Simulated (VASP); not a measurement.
# GeSe: convergence, excitations by TDDFT

GeSe, molecule in box, 2 atoms in the cell. PBE0, TDDFT by the Casida equation; PAW potentials Ge_d, Se (PBE set). VASP 6.6.1.

Wanted: first excitation within 0.05 eV.

Kernel: hybrid exchange.

POSCAR:
```
GeSe
1.0
   11.1000000000      0.0000000000      0.0000000000
    0.0000000000     11.1000000000      0.0000000000
    0.0000000000      0.0000000000     11.1000000000
Ge Se
1 1
Direct
    0.5000000000      0.5000000000      0.4038455405
    0.5000000000      0.5000000000      0.5961544595
```

The series start from Conduction bands in the pairs: 36; Valence bands in the pairs: 10; Vacuum around the molecule (Å): 9; Plane-wave cutoff (eV): 310. Each series keeps the choices made before it, and each single choice may use up half of a tolerance. Times cover all steps of a run.

## Conduction bands in the pairs

| Conduction bands in the pairs | First excitation (eV) | Time (s) |
|---|---|---|
| 4 | 3.490 | 76 |
| 12 | 3.487 | 76 |
| 24 | 3.482 | 77 |
| 36 | 3.478 | 77 |
| 60 | 3.477 | 105 |
| 100 (reference) | 3.474 | 124 |

## Valence bands in the pairs

| Valence bands in the pairs | First excitation (eV) | Time (s) |
|---|---|---|
| 1 | 3.634 | 76 |
| 3 | 3.490 | 76 |
| 6 | 3.490 | 76 |
| 10 (reference) | 3.490 | 76 |

## Vacuum around the molecule (Å)

| Vacuum around the molecule (Å) | First excitation (eV) | Time (s) |
|---|---|---|
| 6 | 3.531 | 22 |
| 9 (reference) | 3.490 | 76 |
| 12 | no result | 189 |

## Plane-wave cutoff (eV)

| Plane-wave cutoff (eV) | First excitation (eV) | Time (s) |
|---|---|---|
| 220 | 3.485 | 48 |
| 270 | 3.488 | 62 |
| 310 | 3.490 | 76 |
| 380 (reference) | 3.490 | 105 |

## Question

The rows run from the loosest to the tightest. For each series: choose the loosest value from which every tighter one stays within half of the tolerance.

## Answer

- Conduction bands in the pairs: 4
- Valence bands in the pairs: 3
- Vacuum around the molecule (Å): 9, the tightest run that gave a result, since the next looser one is off by more than half of the tolerance (convergence isn't shown beyond it)
- Plane-wave cutoff (eV): 220

## All choices together

| Input | First excitation (eV) | Time (s) |
|---|---|---|
| one pair of orbitals (naive) | 4.096 | 76 |
| chosen settings | 3.485 | 48 |
| reference settings throughout | 3.474 | 178 |

The chosen settings stay within the tolerance of the reference run, but the reference itself isn't shown to be converged in: Vacuum around the molecule (Å).

## The input

INCAR.step1:
```
EDIFF    = 1E-5           # SCF threshold, eV
ENCUT    = 220            # plane-wave cutoff, eV
ISMEAR   = 0              # smearing method
LASPH    = T              # aspherical terms in the spheres
LCHARG   = F              # write CHGCAR
LWAVE    = T              # write WAVECAR
NBANDS   = 50             # bands
PREC     = Accurate       # precision mode
SIGMA    = 0.02           # smearing width, eV
```

INCAR.step2, as INCAR.step1 but for:
```
- EDIFF = 1E-5
+ AEXX = 0.25
+ ALGO = Normal
+ CSHIFT = 0.1
+ EDIFF = 1E-7
+ GGA = PE
+ HFRCUT = -1
+ ISTART = 1
+ LHFCALC = T
+ LOPTICS = T
+ NEDOS = 2000
+ PRECFOCK = Fast
```

INCAR.step3, as INCAR.step2 but for:
```
- ALGO = Normal
- CSHIFT = 0.1
- LOPTICS = T
- LWAVE = T
- NBANDS = 50
- NEDOS = 2000
+ ALGO = TDHF
+ ANTIRES = 0
+ CSHIFT = 0.15
+ ENCUTGW = 150
+ IBSE = 2
+ LADDER = T
+ LFXC = T
+ LHARTREE = T
+ LWAVE = F
+ NBANDS = 52
+ NBANDSO = 3
+ NBANDSV = 4
+ NBSEEIG = 6
+ NOMEGA = 1000
+ OMEGAMAX = 25
```

KPOINTS:
```
k-points
0
Gamma
  1 1 1
```

Commands (each step's output is kept before the next begins):
```
cat potpaw_PBE.64/Ge_d/POTCAR potpaw_PBE.64/Se/POTCAR > POTCAR
cp INCAR.step1 INCAR
mpirun -np 4 vasp_gam > vasp.out
cp INCAR.step2 INCAR
mpirun -np 4 vasp_gam > vasp.out
cp INCAR.step3 INCAR
mpirun -np 4 vasp_gam > vasp.out
```

The chosen input took VASP 6.6.1 48 s on 4 cores (Intel Xeon Platinum 8259CL @ 2.50GHz (Skylake/Cascade Lake)), a shared host.
